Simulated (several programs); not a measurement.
# Many methods on one cell: CaSe (honeycomb monolayer)

CaSe (honeycomb monolayer), relaxed with r2SCAN in the unnamed code, was computed with several methods. The sheet's in-plane cell has a = 4.767 Å, b = 4.767 Å (γ = 120.0°), and its outermost atoms lie 0.00 Å apart along the normal. Ca is surrounded by 3 Se at 2.75 Å; Se is surrounded by 3 Ca at 2.75 Å. Spin-unpolarised throughout. Whether this structure exists isn't addressed.

```cif
data_structure
_symmetry_space_group_name_H-M 'P 1'
_symmetry_Int_Tables_number 1
_cell_length_a 4.7667
_cell_length_b 4.7667
_cell_length_c 24.6000
_cell_angle_alpha 90.000
_cell_angle_beta 90.000
_cell_angle_gamma 120.000
_cell_volume 484.06
loop_
_atom_site_label
_atom_site_type_symbol
_atom_site_fract_x
_atom_site_fract_y
_atom_site_fract_z
_atom_site_occupancy
Ca1 Ca 0.33333 0.66667 0.33333 1
Se1 Se 0.66667 0.33333 0.33334 1
```
Periodic in the plane only; c spans the vacuum.

Gaps and times are for a single point on this cell. Times are rough, from shared hosts (AMD EPYC 7R13 Processor; Arm Neoverse V1; NVIDIA H100 80GB HBM3). A dagger marks a closed or tiny gap in a crystal that DFT finds insulating: a failure of the method or a wrong SCF state. PM6 (MOPAC), PM7 (MOPAC), GFN1-xTB (tblite), GFN2-xTB (tblite) treat a cluster of cells at its zone centre, which samples few k points: where these miss a band edge, the gap comes out too large for that reason alone. Gaps from k meshes are read at a limited set of points (mesh, symmetry points, PBE's band edges), so each method's own least gap may be somewhat smaller. xTB and the PM methods were fitted mostly to molecules, and can miss a solid's gap by electronvolts. Minimal bases can be far off for gaps. Times of the plane-wave ladder aren't listed, since it ran on unlike processors and cards. GLLB-SC's gap includes the derivative discontinuity. d marks a direct gap, i an indirect one (no mark: not told apart), a dash a value that wasn't computed or didn't pass its checks.

```json
{"method": "PM7 (MOPAC)", "kind": "semi-empirical", "gap (eV)": "3.74", "atoms computed": "cluster", "processor time": "–"}
{"method": "PM6 (MOPAC)", "kind": "semi-empirical", "gap (eV)": "4.54", "atoms computed": "cluster", "processor time": "–"}
{"method": "GFN2-xTB (tblite)", "kind": "tight binding", "gap (eV)": "1.65", "atoms computed": "cluster", "processor time": "–"}
{"method": "GFN1-xTB (tblite)", "kind": "tight binding", "gap (eV)": "0.28†", "atoms computed": "cluster", "processor time": "–"}
{"method": "light PBE (260 eV and a coarse mesh)", "kind": "light plane-wave", "gap (eV)": "3.00 i", "atoms computed": "2", "processor time": "2.8 s"}
{"method": "PBE+SOC", "kind": "semilocal", "gap (eV)": "2.98 i", "atoms computed": "2", "processor time": "–"}
{"method": "LDA", "kind": "semilocal", "gap (eV)": "2.89 i", "atoms computed": "2", "processor time": "–"}
{"method": "PBE/single zeta (GPAW)", "kind": "small basis", "gap (eV)": "3.11 i", "atoms computed": "2", "processor time": "–"}
{"method": "PBE", "kind": "semilocal", "gap (eV)": "3.01 i", "atoms computed": "2", "processor time": "–"}
{"method": "r2SCAN", "kind": "semilocal", "gap (eV)": "3.59 i", "atoms computed": "2", "processor time": "–"}
{"method": "LC-ωPBE", "kind": "hybrid", "gap (eV)": "8.46 i", "atoms computed": "2", "processor time": "–"}
{"method": "HSE06", "kind": "hybrid", "gap (eV)": "3.86 i", "atoms computed": "2", "processor time": "–"}
{"method": "PBE0", "kind": "hybrid", "gap (eV)": "4.57 i", "atoms computed": "2", "processor time": "–"}
{"method": "r2SCANh", "kind": "hybrid", "gap (eV)": "4.12 i", "atoms computed": "2", "processor time": "–"}
{"method": "HSE06+SOC", "kind": "hybrid", "gap (eV)": "3.83 i", "atoms computed": "2", "processor time": "–"}
{"method": "GLLB-SC (GPAW)", "kind": "model potential", "gap (eV)": "7.13", "atoms computed": "2", "processor time": "–"}
```

Against HSE06 (3.86 eV) and with closed or daggered gaps left aside, the nearest gap at the points sampled is that of HSE06+SOC (-0.03 eV) and the farthest that of LC-ωPBE (+4.60 eV). HSE06 is only a yardstick of convenience, and nearness to it can be luck.

Only the rows marked +SOC include spin-orbit coupling.
